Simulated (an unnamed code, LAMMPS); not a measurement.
# Amorphous Al2O3 at 2.75 g/cm^3 (90 atoms): where an added charge goes, part 3 of 4

Aim: add and remove one electron in amorphous Al2O3 at 2.75 g/cm^3 (90 atoms), with atoms held and relaxed, and read trapping energy and localisation.

unnamed code; Kohn-Sham DFT, PBE, PAW (set soft_2), plane waves.

The cell: 36 Al and 54 O. The quench rate of 50 K/ps far exceeds what a furnace or splat quench reaches. The network of bonds at the start is that of the classical potential that made the cell. The Brillouin zone is sampled at Γ only, in a cell whose shortest periodic width is 10 Å.

So far. Step 6 (An extra electron, atoms relaxed): The relaxation converged after 3 steps, 0.00833 eV below its start, with a largest force component of 0.015 eV/Å. Step 6 (An extra electron, atoms relaxed): An extra electron, atoms relaxed: the energy stands 7.21 eV above that of the reference, with a moment of 0.87 μB.

### Step 7. An extra electron, levels at the relaxed geometry

A single point at the new geometry gives levels and spin density.

Contents of input.yaml:

```yaml
crystal:
  lattice:
    - [10.3547, 0.0, 0.0]
    - [0.0, 10.3547, 0.0]
    - [0.0, 0.0, 10.3547]
  atoms:
    - { symbol: Al, position: [0.95857, 0.7889, 0.2403] }
    - { symbol: Al, position: [0.36726, 0.17812, 0.20834] }
    - { symbol: Al, position: [0.60791, 0.10247, 0.32371] }
    - { symbol: Al, position: [0.64789, 0.14953, 0.63028] }
    - { symbol: Al, position: [0.5256, 0.83276, 0.39038] }
    - { symbol: Al, position: [0.2392, 0.15055, 0.79186] }
    [... 78 atom lines left out ...]
    - { symbol: O, position: [0.45817, 0.50122, 0.94814] }
    - { symbol: O, position: [0.21286, 0.09498, 0.20494] }
    - { symbol: O, position: [0.51723, 0.25459, 0.61079] }
    - { symbol: O, position: [0.71609, 0.19562, 0.22272] }
    - { symbol: O, position: [0.59167, 0.51548, 0.19352] }
    - { symbol: O, position: [0.29404, 0.60532, 0.12975] }
total_charge: -1
kpoints:
  mp_grid: { grid: [1, 1, 1] }
hamiltonian:
  xc: pbe
scf:
  occupations: { method: fermi_dirac, width: 0.01 }
  lower_state_search: "off"
output:
  forces: true
  stress: true
  populations: true
  dos:
    method: { smearing: { sigma: 0.08 } }
    de: 0.1
    projected: { site_lists: { Al: [Al], O: [O] } }
  eigenvalues: true
  write_density: true
  write_potential: true
  volumetric_format: npy
magnetization:
  spin_polarized: true
  initial_magnetization: 1
```

Run with:

```console
$ dft run input.yaml --threads 4 --pin off --max-ram 8192MiB --backend cpu --events-out ev --progress --plain --runs-dir out
```

Numbers of over 12 decimals in the logs are rounded to 6 here.

The log of the run:

```text
[...]
Crystal: 90 atoms, lattice volume = 1110.229 Å³
Basis set: ecut = 420 eV, 21823 PW (Γ), exchange–correlation on 144×144×144 points (8 copies of the dense FFT grid, shifted against one another)
Bands: 307, of which v1, the nominal top of the filled ones, is band 217 counted from 1 (216 counted from 0)
Symmetry: 1 space group operations
[...]
k-points: 1
[...]
Starting moments: Σ|m| = 1 μB on 90 of 90 sites
[...]
SCF iter   1: F=—  HF=-50151.909396 eV  |F-HF|=—  |Δ(HF+E_count)|=         —  Δρ=5.84e-2 (↑5.75e-2 ↓5.84e-2)  dr2=1.62e2  dr2_m=3.04e-3  M=1.000 μB ∫|m|=1.002 μB  β_m=1.00  ethr=3.10e-3  ⟨swp⟩=6.0  Hψ=2634  notcnv=0  defer=48
[...]
SCF iter  14: F=-50107.293312 eV  HF=-50107.293312 eV  |F-HF|=4.31e-8  |Δ(HF+E_count)|=   1.41e-7  Δρ=1.73e-6 (↑1.73e-6 ↓1.62e-6)  dr2=9.90e-8  dr2_m=3.04e-10  M=0.868 μB ∫|m|=0.908 μB  ethr=2.31e-11  ⟨swp⟩=20.0  Hψ=5112  notcnv=0
SCF 1 converged in 14 iterations: F = -50107.293312 eV  dr2 = 9.90e-8
[...]
SCF converged after 14 iterations
Magnetization: 0.8678 μB (216.9339 up, 216.0661 down)
Absolute magnetization: 0.9099 μB (∫|ρ↑−ρ↓|, with the PAW one-centre terms)
[...]
Per-site moments (μB) at R_I (Å): [(0.00166418, 0.709421), (0.00148921, 0.713545), (0.00181019, 0.735213), (0.00116323, 0.720738), (0.00154367, 0.731103), [...]
Free energy (F): -50107.293312 eV
[...]
Internal energy: -50107.288444 eV  (E = F + TS)
E sigma→0 (E₀):  -50107.290878 eV
Entropy (-TS):   -0.004868 eV (-0.054 meV/atom)
Fermi energy:    7.202190 eV
[...]
--- Forces (eV/Å), atoms counted from 1 ---
  atom   1  Al     0.01051095    -0.00575379    -0.01374412
  atom   2  Al    -0.00158326    -0.00056796     0.00687192
  atom   3  Al     0.00424153    -0.00828417     0.00909487
  atom   4  Al     0.00633947    -0.00256233    -0.00292521
  atom   5  Al    -0.00060817     0.00366742     0.00110932
  atom   6  Al    -0.00093608    -0.00575944    -0.00768116
  atom   7  Al    -0.00294877     0.00357282     0.00002807
  atom   8  Al     0.01265951     0.00291461    -0.00650695
  atom   9  Al     0.00258186    -0.01569762    -0.00485699
  atom  10  Al    -0.00841211     0.00988381     0.00774236
  atom  11  Al     0.00221956     0.00077125    -0.00127352
  atom  12  Al     0.00384304     0.00859904    -0.00411352
  atom  13  Al     0.00194034    -0.00237345    -0.00562582
  atom  14  Al    -0.01283228     0.00726431     0.00089284
[...]
atom  89  O      0.00658483    -0.00226328    -0.00504116
  atom  90  O     -0.00052730     0.00179808     0.00677770
  max |Σ_I F_I| component: 1.15e-4 eV/Å
--- Stress (GPa, compression-positive) ---
       -3.471624       0.070574       1.195595
        0.070575      -3.116281       1.271295
        1.195602       1.271297      -2.741558
  P = ⅓ Tr σ = -3.1098 GPa (-31.098 kbar)
--- Band table (eV) ---
[...]
--- Löwdin populations: 90 sites ---
  site symbol       q [e]    m [muB]
     0     Al      1.7016     0.0151
     1     Al      1.6481     0.0195
     2     Al      1.6500     0.0179
[...]
89      O      6.8392     0.0026
  spilling = 0.008455 (of n_electrons = 433.000000)
```

Elapsed: 32 s, on 4 threads of Arm Neoverse V1, shared host; peak memory 2 GiB; 2.1 min of CPU time.

An extra electron, levels at the relaxed geometry: the energy stands 7.21 eV above that of the reference, with a moment of 0.87 μB.

The levels nearest the highest filled one (over half full), pooled over k-points and spins:

```tsv
level less the highest filled one (eV)	occupation
-3.29	1
-3.24	1
-3.24	1
0	0.934
0.053	0.066
1.84	0
1.91	0
2.05	0
```

Spin density in the ab plane at fractional z = 0.372, with atoms of Al and O within 0.2 Å of it.

Ten even steps from '_' (-0.34 × 1e-3 e/Å³) to '@' (7.81 × 1e-3 e/Å³), each cell a mean:
```
::====--..________..............________........______....
::::::....__________............______......____..::____..
......____________________................______++##::____
________________________________............____::--..____
______________________________..________....______________
__________........__________....__________......__________
________....::::....________....____..______....__________
______......::::::....____......__________......____::::__
____............::....______....__________......__..####..
__....________........________......__..........__..====__
__....________________..::..__________........____________
________::##==..______--##==______________________________
________::++--________......__..........__________........
__....__________......________..::::::..________........__
..........____....................::....______........____
................................................::::....__
............................................::::----::....
..........______........____......::::......::--------::..
__......__________..__________..::::::......::::----::..__
____......____________..==++..__::::::........::::..____..
--__......______....__..**@@::__......______..::::____==@@
::__......____......____..::____....________......____**@@
__::--::..______......__________....________..::....______
::==++==::________........____........__............____..
```
Columns run along a (10.4 Å), rows up along b (10.4 Å). Atoms in or near the plane, at fractional coordinates: Al at (0.53, 0.83), Al at (0.13, 0.08), Al at (0.60, 0.53), Al at (0.01, 0.49), O at (0.19, 0.50), O at (0.92, 0.64), O at (0.96, 0.11), O at (0.44, 0.14), O at (0.86, 0.87).

### Step 8. Neutral at the geometry of the electron

The neutral cell at the new geometry gives the energy of that geometry without the charge.

Contents of input.yaml:

```yaml
crystal:
  lattice:
    - [10.3547, 0.0, 0.0]
    - [0.0, 10.3547, 0.0]
    - [0.0, 0.0, 10.3547]
  atoms:
    [... the 90 atom lines of step 7 ...]
kpoints:
  mp_grid: { grid: [1, 1, 1] }
hamiltonian:
  xc: pbe
scf:
  occupations: { method: fixed }
output:
  forces: true
  stress: true
  populations: true
  dos:
    method: { smearing: { sigma: 0.08 } }
    de: 0.1
    projected: { site_lists: { Al: [Al], O: [O] } }
  eigenvalues: true
```

The log of the run:

```text
[...]
Crystal: 90 atoms, lattice volume = 1110.229 Å³
Basis set: ecut = 420 eV, 21823 PW (Γ), exchange–correlation on 144×144×144 points (8 copies of the dense FFT grid, shifted against one another)
Bands: 306, of which v1, the nominal top of the filled ones, is band 216 counted from 1 (215 counted from 0)
Symmetry: 1 space group operations
[...]
k-points: 1
[...]
SCF iter   1: F=—  HF=-50114.496474 eV  |F-HF|=—  |Δ(HF+E_count)|=         —  Δρ=2.22e-3  dr2=7.32e-2  ethr=1.77e-3  ⟨swp⟩=5.0  Hψ=1107  notcnv=0  defer=87
[...]
SCF iter   9: F=-50114.498048 eV  HF=-50114.498048 eV  |F-HF|=3.22e-9  |Δ(HF+E_count)|=   5.72e-8  Δρ=1.44e-6  dr2=2.12e-8  ethr=2.31e-11  ⟨swp⟩=16.0  Hψ=1978  notcnv=0
SCF 1 converged in 9 iterations: F = -50114.498048 eV  dr2 = 2.12e-8
[...]
SCF converged after 9 iterations
Free energy (F): -50114.498048 eV
[...]
Internal energy: -50114.498048 eV  (E = F + TS)
E sigma→0 (E₀):  -50114.498048 eV
Fermi energy:    3.990544 eV
[...]
--- Forces (eV/Å), atoms counted from 1 ---
  atom   1  Al    -0.01469757    -0.03577828    -0.00810716
  atom   2  Al     0.02753995    -0.04637604     0.09325901
  atom   3  Al     0.01839044    -0.07686375     0.02955980
  atom   4  Al     0.02604884    -0.04962872     0.00045796
  atom   5  Al    -0.00560548     0.00683434    -0.05389446
  atom   6  Al    -0.04559805     0.04709607    -0.09794679
  atom   7  Al     0.00688667     0.00299356    -0.01185158
  atom   8  Al     0.01876385     0.15894355    -0.01044860
  atom   9  Al     0.05981651    -0.03209901     0.01824480
  atom  10  Al    -0.07826910    -0.03713310    -0.06769855
  atom  11  Al     0.02164096    -0.02115931     0.01892891
  atom  12  Al     0.00746126     0.05004033    -0.05826361
  atom  13  Al     0.00539836    -0.00746579    -0.01926439
  atom  14  Al    -0.01635221     0.03905923    -0.01662545
[...]
atom  89  O     -0.01195146    -0.00810188    -0.01265788
  atom  90  O     -0.00325730    -0.03691748    -0.01223411
  max |Σ_I F_I| component: 7.76e-5 eV/Å
--- Stress (GPa, compression-positive) ---
       -3.785962       0.078659       1.233108
        0.078660      -3.361209       1.336181
        1.233115       1.336183      -3.022897
  P = ⅓ Tr σ = -3.3900 GPa (-33.900 kbar)
--- Band table (eV) ---
[...]
--- Löwdin populations: 90 sites ---
  site symbol       q [e]
     0     Al      1.6832
     1     Al      1.6261
     2     Al      1.6285
[...]
89      O      6.8364
  spilling = 0.008385 (of n_electrons = 432.000000)
```

Run time: 14 s. Hardware: 4 threads; peak memory 1.2 GiB; 51 s of CPU time.

Neutral at the geometry of the electron: the energy stands 0.00788 eV above that of the reference.

### Step 9. An extra hole, atoms held

The electron count changes by one with the atoms held: a vertical process, on a uniform background, with spin and a narrow Fermi–Dirac smearing. Its energy against the neutral cell hangs on the program's zero of potential.

input.yaml, as its differences from that of step 8:

```diff
@@ -6,3 +6,4 @@
   atoms:
-    [... the 90 atom lines of step 7 ...]
+    [... the 90 atom lines of step 4 ...]
+total_charge: 1
 kpoints:
@@ -12,3 +13,4 @@
 scf:
-  occupations: { method: fixed }
+  occupations: { method: fermi_dirac, width: 0.01 }
+  lower_state_search: "off"
 output:
@@ -22 +24,7 @@
   eigenvalues: true
+  write_density: true
+  write_potential: true
+  volumetric_format: npy
+magnetization:
+  spin_polarized: true
+  initial_magnetization: 1
```

The log of the run:

```text
[...]
Crystal: 90 atoms, lattice volume = 1110.229 Å³
Basis set: ecut = 420 eV, 21823 PW (Γ), exchange–correlation on 144×144×144 points (8 copies of the dense FFT grid, shifted against one another)
Bands: 306, of which v1, the nominal top of the filled ones, is band 216 counted from 1 (215 counted from 0)
Symmetry: 1 space group operations
[...]
k-points: 1
[...]
Starting moments: Σ|m| = 1 μB on 90 of 90 sites
[...]
SCF iter   1: F=—  HF=-50169.754688 eV  |F-HF|=—  |Δ(HF+E_count)|=         —  Δρ=6.32e-2 (↑6.27e-2 ↓6.32e-2)  dr2=1.86e2  dr2_m=5.66e-1  M=1.000 μB ∫|m|=1.028 μB  β_m=1.00  ethr=3.10e-3  ⟨swp⟩=6.0  Hψ=2616  notcnv=0  defer=46
[...]
SCF iter   2: F=—  HF=-50127.055920 eV  |F-HF|=—  |Δ(HF+E_count)|=         —  Δρ=2.99e-2 (↑2.64e-2 ↓2.99e-2)  dr2=4.05e1  dr2_m=4.65e-1  M=0.303 μB ∫|m|=0.473 μB  β_m=0.30  ethr=3.10e-3  ⟨swp⟩=3.0  Hψ=1162  notcnv=0  defer=166
[...]
spin=Collinear: Kerker preconditioning applied to the charge; magnetization (m = ρ↑ − ρ↓) channel mixes plain (no charge-response kernel on spin).
SCF iter   3: F=—  HF=-50121.269905 eV  |F-HF|=—  |Δ(HF+E_count)|=    5.79e0  Δρ=2.14e-2 (↑1.90e-2 ↓2.14e-2)  dr2=1.91e1  dr2_m=2.62e-1  M=0.414 μB ∫|m|=0.549 μB  β_m=0.30  ethr=3.10e-3  ⟨swp⟩=2.0  Hψ=811  notcnv=0  defer=166
SCF iter   4: F=—  HF=-50118.757943 eV  |F-HF|=—  |Δ(HF+E_count)|=    2.51e0  Δρ=1.65e-2 (↑1.35e-2 ↓1.65e-2)  dr2=8.93e0  dr2_m=2.08e-1  M=0.592 μB ∫|m|=0.702 μB  β_m=0.30  ethr=3.10e-3  ⟨swp⟩=2.5  Hψ=922  notcnv=0  defer=166
[...]
SCF iter  11: F=—  HF=-50118.253897 eV  |F-HF|=—  |Δ(HF+E_count)|=   1.06e-2  Δρ=5.88e-3 (↑2.11e-3 ↓5.88e-3)  dr2=1.40e0  dr2_m=4.76e-2  M=1.000 μB ∫|m|=1.085 μB  β_m=0.30  ethr=4.35e-4  ⟨swp⟩=1.0  Hψ=446  notcnv=0  defer=166
[...]
SCF iter  13: F=—  HF=-50118.255760 eV  |F-HF|=—  |Δ(HF+E_count)|=   3.44e-2  Δρ=5.82e-3 (↑1.36e-3 ↓5.82e-3)  dr2=4.47e-1  dr2_m=1.07e-1  M=0.999 μB ∫|m|=1.108 μB  β_m=0.33  ethr=2.01e-4  ⟨swp⟩=1.0  Hψ=704  notcnv=0  defer=166
[...]
SCF iter  46: F=-50118.287739 eV  HF=-50118.287739 eV  |F-HF|=2.20e-8  |Δ(HF+E_count)|=   1.71e-9  Δρ=1.05e-6 (↑1.68e-7 ↓1.05e-6)  dr2=2.55e-8  dr2_m=2.36e-9  M=1.000 μB ∫|m|=1.096 μB  β_m=0.36  ethr=3.20e-12  ⟨swp⟩=4.0  Hψ=2698  notcnv=0
SCF iter  47: F=-50118.287739 eV  HF=-50118.287739 eV  |F-HF|=3.17e-9  |Δ(HF+E_count)|=   1.20e-9  Δρ=3.44e-7 (↑8.91e-8 ↓3.44e-7)  dr2=3.92e-9  dr2_m=3.29e-10  M=1.000 μB ∫|m|=1.096 μB  ethr=3.20e-12  ⟨swp⟩=5.0  Hψ=2438  notcnv=0
SCF 1 converged in 47 iterations: F = -50118.287739 eV  dr2 = 3.92e-9
[...]
SCF converged after 47 iterations
Magnetization: 1.0000 μB (216.0000 up, 215.0000 down)
Absolute magnetization: 1.0979 μB (∫|ρ↑−ρ↓|, with the PAW one-centre terms)
[...]
Per-site moments (μB) at R_I (Å): [(-0.000417585, 0.708844), (-2.5430169999016467e-5, 0.712962), (1.1306435845977813e-5, 0.734512), (-0.000400042, 0.720253), (-3.005719113724091e-5, [...]
Free energy (F): -50118.287739 eV
[...]
Internal energy: -50118.276582 eV  (E = F + TS)
E sigma→0 (E₀):  -50118.282161 eV
Entropy (-TS):   -0.011158 eV (-0.124 meV/atom)
Fermi energy:    3.654283 eV
[...]
Σ components = -50118.287739   (vs F -50118.287739, Δ=0.00e0)
--- Forces (eV/Å), atoms counted from 1 ---
  atom   1  Al    -0.48741962     0.17316098    -0.37867104
  atom   2  Al    -0.04517146     0.01671189     0.03058196
  atom   3  Al    -0.02819675     0.00281351    -0.04105480
  atom   4  Al     0.35871102     0.09334566    -0.25934229
[...]
atom  90  O      0.07011683     0.09432253     0.02619122
  max |Σ_I F_I| component: 1.39e-4 eV/Å
--- Stress (GPa, compression-positive) ---
       -2.871971      -0.034667       1.364043
       -0.034668      -2.686558       1.356808
        1.364051       1.356810      -2.215218
  P = ⅓ Tr σ = -2.5912 GPa (-25.912 kbar)
--- Band table (eV) ---
[...]
--- Löwdin populations: 90 sites ---
  site symbol       q [e]    m [muB]
     0     Al      1.6704    -0.0050
     1     Al      1.6185    -0.0003
     2     Al      1.6233    -0.0002
[...]
89      O      6.8331     0.0014
  spilling = 0.008278 (of n_electrons = 431.000000)
```

It took 69 s on 4 threads; peak memory 2 GiB.

An extra hole, atoms held: the energy stands 3.78 eV below that of the reference, with a moment of 1.00 μB.

The levels nearest the highest filled one (over half full), pooled over k-points and spins:

```tsv
level less the highest filled one (eV)	occupation
-0.104	1
-0.0817	1
-0.0211	0.973
0	0.816
0.0281	0.211
3.65	0
3.65	0
5.51	0
```

Spin density in the ab plane at fractional z = 0.372, with atoms of Al and O within 0.2 Å of it.

Ten even steps from '0' (-0.11 × 1e-2 e/Å³) to '9' (9.16 × 1e-2 e/Å³), each cell a mean:
```
00000000000000000000000000000
00000000000000000000000000000
00000000000000000000000000000
00000000000000000000000000000
00000000000000000000000000000
00111000000000000000000000000
00000000000000000000000000010
00000000000000000000000000284
00000000000000000000000004795
00000000000000000000000003610
00000000000000000000000000100
00000000000000000000000000000
00000000000000000000000000000
00000000000000000000000000000
00000000000000000000000000000
00000000000000000000000000000
00000000000000000000000000000
00000000000000000000000000000
00000000000000000000000000000
00000000000000000000000000000
00000000000000000000000000000
00000000000000000000000000000
00000000000000000000000000000
00000000000000000000000000000
```
Columns run along a (10.4 Å), rows up along b (10.4 Å). Atoms in or near the plane, at fractional coordinates: Al at (0.53, 0.83), Al at (0.13, 0.08), Al at (0.60, 0.53), Al at (0.01, 0.49), O at (0.19, 0.50), O at (0.92, 0.63), O at (0.96, 0.11), O at (0.44, 0.14), O at (0.86, 0.87).

(Part 3 of 4 ends here.)

[Logs are printed without paths, hosts, clocks, repeated set-up lines and the standing remarks that a program may print on its own settings, such as how far it seeks lower states.]

[Hosts, paths, dates, database ids (printed as entryN), source tags and the programs' standing remarks are cut or masked in the printed files.]
